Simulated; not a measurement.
**SrFBr: the band gap up the ladder of functionals**

The task here is to estimate one member of a computed series from the others.

Program: an electronic-structure code. PAW datasets, plane waves. The cell comes from a prototype generator: it can be a known phase or a hypothetical one. Spin polarisation is off.

### The structure to begin with

The cell was relaxed beforehand with r2SCAN.

In-plane lattice: a = 3.962 Å, b = 3.962 Å, γ = 120.0°; thickness between the outer nuclei 3.03 Å. Around Sr lie 3 F at 2.52 Å and 3 Br at 3.02 Å; around F lie 3 Sr at 2.52 Å and 1 Br at 3.03 Å; around Br lie 3 Sr at 3.02 Å and 1 F at 3.03 Å.

As a file:

```
Sr F Br
1.0
     3.96227    0.00000    0.00000
    -1.98113    3.43142    0.00000
     0.00000    0.00000   30.72112
Sr F Br
1 1 1
Direct
  0.33333 0.66667 0.30287
  0.66667 0.33333 0.33738
  0.66667 0.33333 0.23862
```
Periodic in the plane only; c spans the vacuum.

Set-up of the first run:

File input.yaml:

```yaml
crystal:
  lattice:
    - [3.9622680323, 0.0, 0.0]
    - [-1.9811340161, 3.4314247726, 0.0]
    - [0.0, 0.0, 30.72111952]
  atoms:
    - { symbol: Sr, position: [0.3333333333, 0.6666666667, 0.3028748708] }
    - { symbol: F, position: [0.6666666667, 0.3333333333, 0.3373752584] }
    - { symbol: Br, position: [0.6666666667, 0.3333333333, 0.2386240924] }
  periodic: [true, true, false]
kpoints:
  mp_grid: { grid: [12, 12, 1] }
  band_path:
    path:
      - [0, 0, 0]
      - [0.5, 0, 0]
      - [0.3333333333333, 0.3333333333333, 0]
      - [0, 0, 0]
    npoints: 10
hamiltonian:
  xc: pbe
scf:
  occupations: { method: fermi_dirac, width: 0.02 }
  n_extra_bands: 4
output:
  forces: true
  stress: true
  eigenvalues: true
```

Started as:

```sh
dft run input.yaml --threads 4 --pin off --max-ram 5529MiB --backend cpu --events-out ev --progress --plain --runs-dir out
```

Among the steps run: PBE bands along the symmetry lines; Single point with r2SCAN; Single point with HSE06; PBE+SOC; PBE0; LDA at the same geometry; HSE06+SOC; Hartree-Fock at the same geometry; r2SCANh at the same geometry.

One table of the session follows, with a row left open; its other results are not shown here.

| level | gap (eV) |
| --- | --- |
| PBE | ? |
| r2SCAN | 4.07 |
| HSE06 | 4.60 |
| PBE+SOC | 3.41 |
| PBE0 | 5.31 |
| LDA | 3.37 |
| HSE06+SOC | 4.43 |
| Hartree-Fock | 8.87 |
| r2SCANh | 4.68 |

Q: Estimate the row for PBE from the others.

The run gave: gap (eV): 3.57. In the column «gap (eV)» it lies between PBE+SOC (3.41) and r2SCAN (4.07).

Meshes: PBE 12×12×1, r2SCAN 12×12×1, HSE06 6×6×1, PBE+SOC 12×12×1, PBE0 6×6×1, LDA 12×12×1, HSE06+SOC 6×6×1, Hartree-Fock 6×6×1, r2SCANh 6×6×1

What this shows: LDA gives the least gap, 3.37 eV, and Hartree-Fock the largest, 8.87 eV. PBE reaches 78 % of the HSE06 value, and r2SCAN 89 %. PBE0 lies 0.71 eV above HSE06, which differs from it by screening the long-range exchange.

To keep in mind: Warnings in the runs' records: stress exchange threshold loose, stress scf threshold loose, xc potential rough in thin density.

Run times: 9 timed runs behind this (inputs of 3 atoms) took 5.6 s to 8.8 min of wall time each (median 2.5 min), on 4 threads of Arm Neoverse V2. Among them: LDA single point, 5.6 s; PBE band structure, 7.4 s; r2SCAN single point, 15 s; r2SCANh single point, 2.5 min; PBE0 single point, 2.6 min; HSE06 single point, 2.6 min. Each time covers all that its run computed. The hosts were shared, so the times are rough. The program was a development build.
